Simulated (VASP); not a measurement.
# PbO₂: anharmonic free energy by thermodynamic integration

PbO₂, P4_2/mnm (no. 136), 48 atoms in the cell. PBE, thermodynamic integration from the harmonic crystal; PAW potentials Pb, O (PBE set).

Temperature (K): 1050; Time per coupling point (ps): 20; Force field (from an earlier run): trained on the fly.

## Input

INCAR.step1:
```
SYSTEM = PbO2
  PREC = Normal
  ENCUT = 450
  ISYM = 0
  ISMEAR = 0
  SIGMA = 0.05
  LWAVE = .False.
  LCHARG = .False.
  ML_LMLFF = .True.
  ML_MODE = run
  NWRITE = 0
  IBRION = 0
  ISIF = 2
  TEBEG = 1050
  POTIM = 2.0
  RANDOM_SEED = 824009 0 0
  MDALGO = 4
  NHC_PERIOD = 40
  NHC_NCHAINS = 3
  SCALEE = 0.019855
  NSW = 10000
  ML_OUTBLOCK = 10
```

INCAR.step2, as INCAR.step1 but for:
```
- RANDOM_SEED = 824009 0 0
- SCALEE = 0.019855
+ RANDOM_SEED = 308843 0 0
+ SCALEE = 0.101667
```

INCAR.step3 to INCAR.step8 change the same tags again: RANDOM_SEED = 470077 0 0, 736870 0 0, 320958 0 0, 998710 0 0, 692070 0 0, 859559 0 0; SCALEE = 0.237234, 0.408283, 0.591717, 0.762766, 0.898333, 0.980145.

KPOINTS:
```
k-points
0
Gamma
  1 1 1
```

POSCAR:
```
PbO2
   1.00000000000000
     9.9899197399999995    0.0000000000000000    0.0000000000000000
     0.0000000000000000    9.9899197399999995    0.0000000000000000
     0.0000000000000000    0.0000000000000000    6.8180019200000004
  Pb              O
    16    32
Direct
     0.2500087539103582    0.2495054387075493    0.2497049321273122
     0.2500053727221033    0.2495057971802616    0.7497054094288120
     0.2500078882572808    0.7495116532323360    0.2497080210505197
     0.2500072844389010    0.7495094045228436    0.7497083062499214
     0.7500090124078053    0.2495105253937004    0.2497083053710495
     0.7500073347070179    0.2495106015631958    0.7497081748385694
     0.7500088331598390    0.7495066346244239    0.2497062220218943
     0.7500053308695847    0.7495051207450634    0.7497058084019994
     0.0000053674606940    0.9995077556101116    0.9997057891831141
     0.0000046781670193    0.9995085945366645    0.4997064875549098
     0.0000099749173075    0.4995105989152093    0.9997075213401622
     0.0000102395059325    0.4995075111512112    0.4997076368745533
     0.5000103335949286    0.9995091637083440    0.9997071708779136
     0.5000093891125521    0.9995069636963044    0.4997075418299198
     0.5000047346245479    0.4995069385904191    0.9997073402172406
     0.5000043359108822    0.4995075649254354    0.4997061418629483
     0.3500950374488617    0.3443026951749417    0.9997047259779998
     0.3500901190993000    0.3443066106436119    0.4997066830972306
     0.3500955883950505    0.8443087626124685    0.9997070334857773
     0.3500868955310755    0.8443142009901899    0.4997087508888666
     0.8500957170665402    0.3443092652798916    0.9997078142850933
     0.8500885086532357    0.3443152229274445    0.4997081878861176
     0.8500915176485001    0.8443068616928431    0.9997046319983836
     0.8500909569423317    0.8443076487011776    0.4997081778524174
     0.3999259607454522    0.0943077938836584    0.2497076447287233
     0.3999241270617606    0.0943093019828479    0.7497061101060111
     0.3999200206172676    0.5943086828715568    0.2497068330239533
     0.3999190500932234    0.5943059971020080    0.7497074729421719
     0.8999214986331169    0.0943085966409820    0.2497060465600772
     0.8999226771405991    0.0943113177940451    0.7497070852524378
     0.8999278775897805    0.5943115419024257    0.2497079959539941
     0.8999241983800310    0.5943092305647802    0.7497065394195759
     0.1000945927485789    0.4047075036199659    0.2497056062657756
     0.1000943029600968    0.4047090472220188    0.7497096883536495
     0.1000921249287777    0.9047104928329932    0.2497067090737218
     0.1000901196868304    0.9047077667846396    0.7497052203199427
     0.6000879173057385    0.4047041928061214    0.2497075937974258
     0.6000899284363832    0.4047074053248899    0.7497053039414038
     0.6000929882232255    0.9047052023750728    0.2497072475255410
     0.6000908171284379    0.9047053437496294    0.7497084085691348
     0.1499227153474478    0.1547055174110909    0.9997061720740590
     0.1499149685977974    0.1547132525682718    0.4997041799161854
     0.1499237015730143    0.6547112838216612    0.9997095271159275
     0.1499256159340057    0.6547062988196959    0.4997074165470563
     0.6499256818741476    0.1547081575657230    0.9997088717990454
     0.6499298316827571    0.1547018953540495    0.4997081458263536
     0.6499268938990759    0.6547001481324838    0.9997074698094899
     0.6499166748608048    0.6547103537437220    0.4997042763756058
```

Commands (each step's output is kept before the next begins):
```
cat potpaw_PBE.64/Pb/POTCAR potpaw_PBE.64/O/POTCAR > POTCAR
cp ../ML_FF ML_FF
cp ../DYNMATFULL DYNMATFULL
cp ../POSCAR.min POSCAR
cp INCAR.step1 INCAR
mpirun -np 8 vasp_gam > vasp.out
cp ../POSCAR.min POSCAR
cp INCAR.step2 INCAR
mpirun -np 8 vasp_gam > vasp.out
cp ../POSCAR.min POSCAR
cp INCAR.step3 INCAR
mpirun -np 8 vasp_gam > vasp.out
cp ../POSCAR.min POSCAR
cp INCAR.step4 INCAR
mpirun -np 8 vasp_gam > vasp.out
cp ../POSCAR.min POSCAR
cp INCAR.step5 INCAR
mpirun -np 8 vasp_gam > vasp.out
cp ../POSCAR.min POSCAR
cp INCAR.step6 INCAR
mpirun -np 8 vasp_gam > vasp.out
cp ../POSCAR.min POSCAR
cp INCAR.step7 INCAR
mpirun -np 8 vasp_gam > vasp.out
cp ../POSCAR.min POSCAR
cp INCAR.step8 INCAR
mpirun -np 8 vasp_gam > vasp.out
```

## Result

- Anharmonic free energy (meV/atom): 0.5
- Standard error (meV/atom): 0.3
- Harmonic free energy, classical (meV/atom): -313
- Sampled time (ps): 160.0

Integrand over the coupling parameter:

| Lambda | Weight | Integrand (meV/atom) | Standard error |
|---|---|---|---|
| 0.0199 | 0.0506 | 40.98 | 1.46 |
| 0.1017 | 0.1112 | 16.54 | 0.92 |
| 0.2372 | 0.1569 | 5.30 | 1.03 |
| 0.4083 | 0.1813 | 1.87 | 0.42 |
| 0.5917 | 0.1813 | -4.07 | 0.81 |
| 0.7628 | 0.1569 | -9.86 | 0.24 |
| 0.8983 | 0.1112 | -11.98 | 0.53 |
| 0.9801 | 0.0506 | -19.92 | 1.11 |

Limits: ML_FF is the force field of an earlier training run on this subject; POSCAR.min is its relaxed minimum; DYNMATFULL holds the modes at that minimum; forces come from a force field fitted to DFT on this subject alone.

VASP 6.6.1 took 377 s on 8 cores (Intel Xeon Platinum 8259CL @ 2.50GHz (Skylake/Cascade Lake)), a shared host.
